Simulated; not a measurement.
**Sn, fcc: geometry optimisation**

All numbers below come from DFT, revPBE, plane waves (420 eV) with PAW, scalar-relativistic. (PAW data from PBE, frozen cores regenerated.)

k-point mesh 11×11×11, Fermi-Dirac smearing 0.1 eV, no spin polarisation. Cell and atoms relax.

Starting structure:

```yaml
crystal:
  lattice:
    - [0.00000, 2.41114, 2.41114]
    - [2.41114, 0.00000, 2.41114]
    - [2.41114, 2.41114, 0.00000]
  atoms:
    - { symbol: Sn, position: [0.00000, 0.00000, 0.00000] }
```

Task: What cell does the relaxation end in?

Result: Fm-3m with a = 4.858 Å; 28.66 Å³ per atom against 28.03 at the start (2.2 %).

Task: How much energy does the relaxation gain?

Result: 1.9 meV per atom.

Path of the relaxation (the plane waves are chosen anew near the end, which can shift the energy a little):

```
step  E − E(final) (meV/atom)  V (Å³/atom)  P (GPa)  max force (eV/Å)
   0                     1.87       28.035     1.00             0.000
   1                     0.13       28.663    -0.02             0.000
   2                     0.00       28.663    -0.03             0.000
```

Cost: the revPBE relaxation behind this took 1.2 s (wall time) on 2 threads of Arm Neoverse V2. The command was `dft run input.yaml --threads 2 --pin off --max-ram 5120MiB --backend cpu --events-out ev --progress --plain --runs-dir out`. The host was shared with other jobs. The program was a development build.
